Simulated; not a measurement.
All numbers below come from DFT PBE, scalar-relativistic, plane waves, PAW. Settings: cutoff 420 eV, Γ-centred meshes spaced at most about 0.3 Å⁻¹, and about 0.25 Å⁻¹ or finer for metals (2π included), Gaussian smearing. Spin is collinear in cells that carry moments; the others ran without spin or lost their moments.

Each guess is relaxed in cell and atoms at zero pressure, on a coarse mesh first where it starts far from rest and then on a converged one. The steps can't lower the symmetry of the start, but it can rise. Energies are static (0 K, no zero-point motion).

Two unrelaxed guesses for NiPtC4N4:

Guess 1. (collinear spin from parallel moments)

```
Ni Pt C N
1.0
     5.88262    0.00000    0.00000
     0.00000    5.88262    0.00000
     0.00000    0.00000    5.88262
Ni Pt C N
1 1 4 4
Direct
  0.50000 0.50000 0.50000
  0.00000 0.00000 0.00000
  0.18814 0.18814 0.18814
  0.18814 0.81186 0.81186
  0.81186 0.18814 0.81186
  0.81186 0.81186 0.18814
  0.30297 0.30297 0.30297
  0.30297 0.69703 0.69703
  0.69703 0.30297 0.69703
  0.69703 0.69703 0.30297
```

Guess 2. (collinear spin from parallel moments)

```
Ni Pt C N
1.0
     7.20471    0.00000    0.00000
     0.00000    7.20471    0.00000
     0.00000    0.00000    3.96300
Ni Pt C N
1 1 4 4
Direct
  0.50000 0.50000 0.00000
  0.00000 0.00000 0.00000
  0.18814 0.81186 0.00000
  0.81186 0.18814 0.00000
  0.18814 0.18814 0.00000
  0.81186 0.81186 0.00000
  0.30297 0.69703 0.00000
  0.69703 0.30297 0.00000
  0.30297 0.30297 0.00000
  0.69703 0.69703 0.00000
```

Question: Which guess leads to the lower structure, and by how much?

Answer: Guess 2 ends lower, by 0.40 eV/atom. Guess 1: P-43m at 20.4 Å³/atom → P-43m at 19.9 Å³/atom; Guess 2: P4/mmm at 20.6 Å³/atom → P4/mmm at 19.7 Å³/atom. The shortest distance is 1.18 Å (C–N) in the end of guess 1 and 1.16 Å (C–N) in the end of guess 2. End of guess 1. Conventional cell: a = 5.841 Å. Around Ni lie 4 N at 1.89 Å; C has 1 N at 1.18 Å and 1 Pt at 1.99 Å; Pt is surrounded by 4 C at 1.99 Å; N is surrounded by 1 C at 1.18 Å and 1 Ni at 1.89 Å. End of guess 2. Conventional cell: a = 7.021 Å, c = 4.005 Å. Ni has 4 N at 1.82 Å; Pt is surrounded by 4 C at 1.98 Å; C has 1 N at 1.16 Å and 1 Pt at 1.98 Å; around N lie 1 C at 1.16 Å and 1 Ni at 1.82 Å.

Ends held by symmetry can be saddle points. Even the lowest of the cells shown lies +0.25 eV/atom against the elements. Weakly bound directions are ill-defined at this level, which has no dispersion term (P4/mmm), and this can change margins and order among such cells. These runs have no spin–orbit coupling, which can matter for Pt. Another magnetic order may lie lower. Some structure types and database cells were kept out of the candidates from the start, so a known form may be missing.
